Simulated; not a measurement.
Cost of a DFT run on Si17GeN24

```yaml
crystal:
  lattice:
    - [7.6044, 0.0, 0.0]
    - [-3.8022, 6.5856035805, 0.0]
    - [0.0, 0.0, 8.7189]
  atoms:
    - { symbol: Ge, position: [0.7630229381, 0.1712010464, 0.0833333333] }
    - { symbol: Si, position: [0.76854786, 0.1732887999, 0.4193973905] }
    - { symbol: Si, position: [0.76854786, 0.1732887999, 0.7472692762] }
    - { symbol: Si, position: [0.5918960613, 0.7639496917, 0.252071139] }
    - { symbol: Si, position: [0.5939374703, 0.7654976547, 0.5833333333] }
    - { symbol: Si, position: [0.5918960613, 0.7639496917, 0.9145955277] }
    - { symbol: Si, position: [0.8272669163, 0.5995359444, 0.0833333333] }
    - { symbol: Si, position: [0.8270959388, 0.5927094228, 0.4167272486] }
    - { symbol: Si, position: [0.8270959388, 0.5927094228, 0.7499394181] }
    - { symbol: Si, position: [0.2335718605, 0.8272834463, 0.2503586195] }
    - { symbol: Si, position: [0.2329677022, 0.826505915, 0.5833333333] }
    - { symbol: Si, position: [0.2335718605, 0.8272834463, 0.9163080471] }
    - { symbol: Si, position: [0.4020476295, 0.2335449997, 0.0833333333] }
    - { symbol: Si, position: [0.4068886069, 0.2325829166, 0.4170058059] }
    - { symbol: Si, position: [0.4068886069, 0.2325829166, 0.7496608607] }
    - { symbol: Si, position: [0.174625947, 0.4074583251, 0.2513481195] }
    - { symbol: Si, position: [0.1748063516, 0.4070135272, 0.5833333333] }
    - { symbol: Si, position: [0.174625947, 0.4074583251, 0.9153185472] }
    - { symbol: "N", position: [0.0381601887, 0.3361893454, 0.0833333333] }
    - { symbol: "N", position: [0.0298991276, 0.3314860848, 0.4173417258] }
    - { symbol: "N", position: [0.0298991276, 0.3314860848, 0.7493249408] }
    - { symbol: "N", position: [0.6971300908, 0.0230955131, 0.2591520798] }
    - { symbol: "N", position: [0.7018092574, 0.0276430428, 0.5833333333] }
    - { symbol: "N", position: [0.6971300908, 0.0230955131, 0.9075145868] }
    - { symbol: "N", position: [0.6711068262, 0.7045743099, 0.0833333333] }
    - { symbol: "N", position: [0.6679534688, 0.6945331003, 0.4174210797] }
    - { symbol: "N", position: [0.6679534688, 0.6945331003, 0.749245587] }
    - { symbol: "N", position: [0.9712570833, 0.6725534688, 0.2499101784] }
    - { symbol: "N", position: [0.9710849064, 0.6700533465, 0.5833333333] }
    - { symbol: "N", position: [0.9712570833, 0.6725534688, 0.9167564882] }
    - { symbol: "N", position: [0.303215415, 0.9719870396, 0.0833333333] }
    - { symbol: "N", position: [0.3002243961, 0.9707640015, 0.4170435315] }
    - { symbol: "N", position: [0.3002243961, 0.9707640015, 0.7496231352] }
    - { symbol: "N", position: [0.3279000039, 0.2992970063, 0.2514313785] }
    - { symbol: "N", position: [0.3300385264, 0.3001469043, 0.5833333333] }
    - { symbol: "N", position: [0.3279000039, 0.2992970063, 0.9152352882] }
    - { symbol: "N", position: [0.6613395004, 0.3425622441, 0.0833333333] }
    - { symbol: "N", position: [0.6674438107, 0.3322724684, 0.4167527132] }
    - { symbol: "N", position: [0.6674438107, 0.3322724684, 0.7499139535] }
    - { symbol: "N", position: [0.3330729218, 0.6668854642, 0.2510616723] }
    - { symbol: "N", position: [0.3341820166, 0.6672252599, 0.5833333333] }
    - { symbol: "N", position: [0.3330729218, 0.6668854642, 0.9156049944] }
kpoints:
  mp_grid: { grid: [3, 3, 2] }
scf:
  occupations: { method: fermi_dirac, width: 0.01 }
hamiltonian:
  xc: r2scan
  pseudopotentials: { kind: paw }
output:
  forces: true
  stress: true
  populations: true
  efg:
    quadrupole_moments_barn: { Ge: -0.196, "N": 0.02044 }
    contact_densities: true
```

```sh
dft run input.yaml --threads 1 --pin off --max-ram 3072MiB --backend cpu --events-out ev --progress --plain --runs-dir out
```

It runs on 1 thread of Arm Neoverse V1 (aarch64; 8 cores open to the job, memory cap 3.0 GiB, no GPU), a shared host with a load of 0.3 a core.

Question: Estimate the wall time and the peak memory.

Answer: About 4.3 min of wall time (4.3 min of CPU time) and 1.8 GiB. The run holds 202 valence electrons in 143 bands, about 11023 plane waves a k-point and 10 irreducible k-points, and took 8 SCF iterations. Times on a shared host vary by tens of per cent.
